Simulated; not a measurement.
Method: DFT PBE, scalar-relativistic, plane waves, PAW. Settings: cutoff 420 eV, Γ-centred meshes spaced at most about 0.3 Å⁻¹, and about 0.25 Å⁻¹ or finer for metals (2π included), Gaussian smearing. No spin polarisation.

Temperature and zero-point effects are left out.

**Question.** Which of these relaxed structures of Mg3Si2N is the lowest in energy?
A.

Space group P4/mmm (No. 123). a = 2.815 Å, b = 2.815 Å, c = 11.105 Å, α = 90.00°, β = 90.00°, γ = 90.00°
```tsv
atom	site	symmetry	x	y	z
Mg	1a	4/mmm	0.0000	0.0000	0.0000
Mg	2g	4mm	0.0000	0.0000	0.6105
Si	2h	4mm	0.5000	0.5000	0.8132
N	1d	4/mmm	0.5000	0.5000	0.5000
```

B.

Space group P-4m2 (No. 115). a = 3.015 Å, b = 3.015 Å, c = 10.760 Å, α = 90.00°, β = 90.00°, γ = 90.00°
```json
{"atom": "Mg", "site": "1b", "symmetry": "-4m2", "x": "0.5000", "y": "0.5000", "z": "0.0000"}
{"atom": "Mg", "site": "2g", "symmetry": "2mm.", "x": "0.0000", "y": "0.5000", "z": "0.3880"}
{"atom": "Si", "site": "2g", "symmetry": "2mm.", "x": "0.0000", "y": "0.5000", "z": "0.7867"}
{"atom": "N", "site": "1a", "symmetry": "-4m2", "x": "0.0000", "y": "0.0000", "z": "0.0000"}
```

**Answer.** A. The other, B, lies 189 meV/atom higher. Counting Mg or Si atoms around N (for each partner element, those within 1.25 times its shortest distance or 1.15 times the sum of covalent radii, where it is the nearest in units of that sum or under 1.3): A has N 8; B has N 4. Both come from invented guesses. Even the lowest of the cells shown lies +0.08 eV/atom against the elements.

Cells relaxed within their symmetry can be saddle points. Some types were kept out of the candidates beforehand, so the set may lack a known form.
